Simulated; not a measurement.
Calculation for BaHg: DFT, PBE, norm-conserving pseudopotentials, the program's default files, scalar-relativistic.

The cell comes from a relaxation on PAW files under the same functional, begun from a database entry that needn't be the ground state.

Command: `dft run input.yaml --threads 1 --pin off --max-ram 2048MiB --backend cpu --events-out ev --progress --plain --runs-dir out` It took 15 s on 1 thread of Arm Neoverse V2 (shared host), peak memory 0.4 GiB.

```yaml
crystal:
  lattice:
    - [4.2046436856, 0.0, 0.0]
    - [0.0, 4.2046436856, 0.0]
    - [0.0, 0.0, 4.2046436856]
  atoms:
    - { symbol: Ba, position: [0.0, 0.0, 0.0] }
    - { symbol: Hg, position: [0.5, 0.5, 0.5] }
kpoints:
  mp_grid: { grid: [10, 10, 10] }
scf:
  occupations: { method: fermi_dirac, width: 0.05 }
hamiltonian:
  xc: pbe
  pseudopotentials: { kind: nc }
output:
  forces: true
  stress: true
  eigenvalues: true
```

Output:

```
Engine: dft
Pseudopotentials: kind: nc
Pseudopotential: Ba, nc, valence charge 10, recommended cutoff 770 eV (normal), Ba.nc.paw
Pseudopotential: Hg, nc, valence charge 20, recommended cutoff 897.975746 eV (normal), Hg.nc.paw
Functional definition: PBE
  parameter kappa = 0.804
  parameter beta = 0.06672455060314922
  exchange = pbe_x(kappa = kappa, mu = beta*pi^2/3)
  correlation = pbe_c(beta = beta)
Crystal: 2 atoms, lattice volume = 74.334 Å³
Basis set: ecut = 897.975746 eV, 4553 PW (Γ), exchange–correlation on 90×90×90 points (8 copies of the dense FFT grid, shifted against one another)
Bands: 19, of which v1, the nominal top of the filled ones, is band 15 counted from 1 (14 counted from 0)
Symmetry: 48 space group operations
Space group: Pm-3m (ITA 221), of the structure as read, at distance tolerance 4.2e-5 Å
k-points: 56 of 1000
Non-local potential: Ba, projectors of the file, l = 0: 2, l = 1: 2, l = 2: 2, l = 3: 2
Non-local potential: Hg, projectors of the file, l = 0: 2, l = 1: 2, l = 2: 2, l = 3: 1
Initial density: superposition of atomic densities (chi_scale 0.1, normalization cell, long waves kept (reshape's long-wave potential 0.00 eV rms))
Initial wavefunctions: pseudopotential atomic-orbital guess
Functional: x = pbe(κ = 0.804, μ = 0.2195149727645171), c = pbe(β = 0.06672455060314922)
SCF iter   1: F=—  HF=-5296.425480 eV  |F-HF|=—  |Δ(HF+E_count)|=         —  Δρ=8.53e-2  dr2=1.09e1  ethr=3.10e-3  ⟨swp⟩=14.7  Hψ=10271  notcnv=0
preconditioner: auto → Kerker (q_TF=auto, 2.345 Å⁻¹)  [metal: Δε(μ)=0.039 eV  Ē_g=8.429 eV  σ=0.050 eV  W_gap=0.19  n_scr=18 (ndim 8)  ℏωp=19.3 eV  f_vac=0.000  D(μ)=2.24/eV (n_scr^D=18)]
SCF iter   2: F=—  HF=-5293.941740 eV  |F-HF|=—  |Δ(HF+E_count)|=    2.48e0  Δρ=2.56e-2  dr2=1.43e0  ethr=3.10e-3  ⟨swp⟩=4.2  Hψ=3238  notcnv=0
SCF iter   3: F=—  HF=-5293.520112 eV  |F-HF|=—  |Δ(HF+E_count)|=   4.22e-1  Δρ=1.22e-2  dr2=3.55e-1  ethr=3.10e-3  ⟨swp⟩=3.6  Hψ=2017  notcnv=0
SCF iter   4: F=—  HF=-5293.389192 eV  |F-HF|=—  |Δ(HF+E_count)|=   1.31e-1  Δρ=4.03e-3  dr2=1.25e-2  ethr=1.18e-3  ⟨swp⟩=4.3  Hψ=2544  notcnv=0
SCF iter   5: F=—  HF=-5293.387840 eV  |F-HF|=—  |Δ(HF+E_count)|=   1.35e-3  Δρ=1.18e-3  dr2=7.55e-4  ethr=4.18e-5  ⟨swp⟩=2.8  Hψ=2552  notcnv=0
SCF iter   6: F=—  HF=-5293.387840 eV  |F-HF|=—  |Δ(HF+E_count)|=   1.18e-7  Δρ=2.74e-4  dr2=6.79e-5  ethr=2.52e-6  ⟨swp⟩=2.2  Hψ=1910  notcnv=0
SCF iter   7: F=—  HF=-5293.387742 eV  |F-HF|=—  |Δ(HF+E_count)|=   9.81e-5  Δρ=3.85e-5  dr2=1.08e-6  ethr=2.26e-7  ⟨swp⟩=2.7  Hψ=1782  notcnv=0
SCF iter   8: F=-5293.387744 eV  HF=-5293.387744 eV  |F-HF|=3.37e-8  |Δ(HF+E_count)|=   1.27e-6  Δρ=7.74e-6  dr2=3.68e-8  ethr=3.33e-10  ⟨swp⟩=14.5  Hψ=8300  notcnv=0
SCF 1 converged in 8 iterations: F = -5293.387744 eV  dr2 = 3.68e-8
SCF converged after 8 iterations
Free energy (F): -5293.387744 eV
Harris-Foulkes:  -5293.387744 eV  (|F-HF|=3.37e-8)
Internal energy: -5293.374494 eV  (E = F + TS)
E sigma→0 (E₀):  -5293.381119 eV
Entropy (-TS):   -0.013250 eV (-6.625 meV/atom)
Fermi energy:    9.965314 eV
--- Per-component energies (eV) ---
  E_band       = -531.740073
  E_kinetic    = 1467.346578
  E_local      = -4675.973800  (includes V_loc(G=0)·N_el)
  E_nonlocal   = 277.192863
  E_hartree    = 1545.660643
  E_xc         = -929.099119
  E_vxc        = -691.632146  (∫ρ·V_xc dr)
  E_ewald      = -2978.501658
  E_smearing   = -0.013250  (= −TS)
  E_closure    = -0.000000  (closes the sum)
  Σ components = -5293.387744   (vs F -5293.387744, Δ=0.00e0)
--- Forces (eV/Å), atoms counted from 1 ---
  atom   1  Ba    -0.00000000     0.00000000    -0.00000000
  atom   2  Hg     0.00000000    -0.00000000     0.00000000
  max |Σ_I F_I| component: 1.54e-28 eV/Å
--- Stress (GPa, compression-positive) ---
        0.009325       0.000000       0.000000
        0.000000       0.009325       0.000000
        0.000000       0.000000       0.009325
  P = ⅓ Tr σ = 0.0093 GPa (0.093 kbar)
--- Band table (eV; the first three rows and the last of 56) ---
  k-point 0: bands = ["-105.2331", "-53.5783", "-53.5783", "-53.5783", "-18.5141", "-3.5284", "-3.5284", "-3.5284", "2.8051", "2.8051", "3.0103", "3.0103", "3.0103", "3.9212", "10.8181", "10.8181", "13.5615", "13.5615", "13.5615"]
  k-point 1: bands = ["-105.2331", "-53.5784", "-53.5783", "-53.5783", "-18.5112", "-3.5813", "-3.5254", "-3.5254", "2.8093", "2.8295", "3.0097", "3.0097", "3.0120", "4.0392", "10.7827", "10.8314", "13.0826", "13.1599", "13.1599"]
  k-point 2: bands = ["-105.2331", "-53.5784", "-53.5783", "-53.5783", "-18.5034", "-3.7149", "-3.5173", "-3.5173", "2.8204", "2.8925", "3.0083", "3.0083", "3.0163", "4.3726", "10.3378", "10.8679", "12.5379", "12.5379", "12.8558"]
  k-point 55: bands = ["-105.2331", "-53.5786", "-53.5786", "-53.5786", "-18.4255", "-3.8785", "-3.8785", "-3.8785", "2.9872", "2.9872", "2.9872", "3.1907", "3.1907", "6.9579", "8.8427", "8.8427", "8.8427", "15.3676", "15.3676"]
```

Spin–orbit coupling is left out, which matters for the heavy atoms. The norm-conserving files are those that the library serves for this functional.
